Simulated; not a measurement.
Stackings of close-packed layers of BeSe (tetrahedral net, letters for double layers), each relaxed to a stress under 0.05 GPa; h and k mark layers whose two neighbours have the same or different letters; energies count from the stacking AB (P6_3mc).

These are results of an electronic-structure code, DFT PBEsol, scalar-relativistic, plane waves, PAW, not measurements.

Cutoff 420 eV, Gaussian smearing of 0.02 eV, energies at zero smearing, symmetry of each start kept, no spin polarisation.

```
                start atoms k mesh excess energy (meV/atom) spacing of like layers (Å) a (Å) gap on the mesh (eV)
            ABC (kkk)      6   9×9×3                      -5.3                       2.961  3.627                  2.56
          ABCB (hkhk)      8   9×9×2                      -3.3                       2.971  3.621                  2.94
      ABCBAC (kkhkkh)     12   9×9×2                      -4.1                       2.968  3.623                  2.88
ABACBCACB (hhkkhkhkk)     18   9×9×1                      -3.4                       2.970  3.621                  2.86
    ABCABAC (kkkkhkh)     14   9×9×2                      -4.2                       2.967  3.623                  2.70
```

An odd mesh misses points on the zone edge, so a gap read on it can be too wide.

Cost: 5 runs of about 10 core-minutes in all, on Intel Xeon Platinum 8259CL (Skylake/Cascade Lake) (shared hosts).